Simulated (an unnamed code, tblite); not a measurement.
# PbS2 with GFN1-xTB from a Python script

These are simulated results from tblite 0.8.0, not measurements. The cell was built from a prototype and was relaxed with r2SCAN in plane waves (unnamed code). It may be hypothetical. It is a single sheet, repeated along a and b, with vacuum along c. All runs are without spin polarisation.

In-plane lattice: a = 3.726 Å, b = 3.726 Å, γ = 120.0°; thickness between the outer nuclei 3.33 Å. Pb is surrounded by 6 S at 2.72 Å; S is surrounded by 3 Pb at 2.72 Å.

tblite solves periodic systems at the zone centre alone, so the script builds a cluster of 3×3×1 conventional cells (27 atoms), which folds in a coarse mesh of k points.

run.py reads:

```python
import json
from ase import Atoms
from ase.build import make_supercell
from ase.units import Bohr, GPa, Hartree
from tblite.interface import Calculator

atoms = Atoms(['Pb', 'S', 'S'],
              cell=[[3.726482, 0.0, 0.0], [-1.863241, 3.227228, 0.0], [0.0, 0.0, 30.40083]],
              scaled_positions=[[0.333333, 0.666667, 0.296045], [0.666667, 0.333333, 0.350832], [0.666667, 0.333333, 0.241257]],
              pbc=True)
cluster = make_supercell(atoms, [[3, 0, 0], [0, 3, 0], [0, 0, 1]])
calc = Calculator('GFN1-xTB', cluster.numbers, cluster.positions / Bohr, lattice=cluster.cell[:] / Bohr, periodic=cluster.pbc)
calc.set('temperature', 0.02 / Hartree)
calc.set('max-iter', 150)
res = calc.singlepoint()
levels = res.get('orbital-energies') * Hartree
nv = round(res.get('orbital-occupations').sum() / 2)
cells = len(cluster) // len(atoms)
out = {'energy_per_cell': res.get('energy') * Hartree / cells, 'homo': levels[nv - 1], 'lumo': levels[nv],
       'stress': (-res.get('virial') * Hartree / cluster.get_volume() / GPa).tolist(), 'charges': res.get('charges')[:len(atoms)].tolist(), 'electrons': 2 * nv / cells}
json.dump(out, open('results.json', 'w'))
for key, value in out.items():
    print(key, value)
```

Command: `python run.py`.

Output:

```
------------------------------------------------------------
  cycle        total energy    energy error   density error
------------------------------------------------------------
      1     -76.52274417360  -7.6434455E+01   6.8695668E-01
      2     -81.07807548753  -4.5553313E+00   2.7419039E-01
      3     -81.78749910848  -7.0942362E-01   8.7103476E-02
      4     -81.78850010743  -1.0009990E-03   7.9280198E-02
      5     -81.79248149744  -3.9813900E-03   1.4688751E-02
      6     -81.79560879422  -3.1272968E-03   9.5817899E-03
      7     -81.79568716682  -7.8372602E-05   5.2209010E-03
      8     -81.79572090389  -3.3737071E-05   6.9634019E-05
      9     -81.79572090790  -4.0036667E-09   2.3421033E-05
     10     -81.79572091053  -2.6302303E-09   2.1337260E-05
     11     -81.79572091190  -1.3787798E-09   1.6322841E-05
------------------------------------------------------------

energy_per_cell -247.30832631947183
homo -10.833381144281903
lumo -9.907222327417134
stress [[-0.5784706063460098, -4.159402165222889e-06, -6.058900240303779e-10], [-4.159402165187891e-06, -0.5784749426536238, 3.53274506010328e-10], [-6.058900006188535e-10, 3.532745329428084e-10, -1.1503114871928937]]
charges [0.5870375397407652, -0.29351884364474956, -0.2935182928224524]
electrons 16.0
```

The cycle table is in hartree for the whole cluster, and the lines after it are in eV (the energy for one cell). The printed stress is in GPa and positive in compression, and the pressure is its mean diagonal, here averaged over the vacuum too.

GFN1-xTB gives a gap of 0.93 eV. On the same cell, plane-wave PBE (unnamed code, 12×12×1 k points and the special points) gives a gap of 0.18 eV and r2SCAN a gap of 0.32 eV; on shared hosts these took about 16 and 41 core-seconds on the 3-atom cell. Spin-orbit coupling, left out in all these runs, can cut or reorder the gap by tenths of an eV, up to about 1 eV with Pb or Bi. xTB was fitted to molecules, so gaps, charges and pressures of solids can be far off, and the gap also depends on the size of the cluster.

xTB was fitted mostly to molecules, and a small cluster samples few k points, so gaps, pressures and kinks along a curve can be far from a solid's.

Spin-orbit coupling is left out; in compounds of Pb, Bi, Tl or Hg it can lower a gap by up to about 1 eV, split its edges or invert the bands.
